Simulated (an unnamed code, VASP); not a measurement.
# One calculation of SnGe, two programs

```xyz
2
Lattice="0.0000 2.9580 2.9580 2.9580 0.0000 2.9580 2.9580 2.9580 0.0000" Properties=species:S:1:pos:R:3 pbc="T T T"
Sn    2.9580    2.9580    2.9580
Ge    0.0000    0.0000    0.0000
```

Change from the starting cell: volume scaled by 1.06.

Alike in both runs: task single point; functional PBE; k mesh 8 × 8 × 8; occupations fermi-dirac, width 0.05 eV; no spin polarisation.

|  | VASP | unnamed code |
| --- | --- | --- |
| version | VASP 6.6.1 | unnamed code |
| potentials or method | VASP PAW PBE potentials, release 64 (Sn_d, Ge_d) | unnamed-code PAW |
| plane-wave cutoff (eV) | 520 | 420 |
| valence electrons in the cell | 28 | 28 |

|  | VASP | unnamed code | unnamed code less VASP |
| --- | --- | --- | --- |
| gap on the k mesh at the Fermi level (eV) | none | none | - |
| pressure (GPa) | -2.9 | -2.9 | +0.03 |

A gap of «none» marks a metal or a gap that the smearing closes. With one functional, cell and mesh, what is left measures potentials, basis and numerics.

Cost of the runs:

- unnamed code: 1.1 s of wall time on 1 thread of an Intel Xeon at 2.3 GHz, started by `dft run input.yaml --threads 1 --pin off --max-ram 3584MiB --backend cpu --events-out ev --progress --plain --runs-dir out`.

Each time is that of a single run on a host shared with other jobs, which can slow it. A time includes anything else that the run computed. The unnamed code was a development build. These times show the scale of the cost.
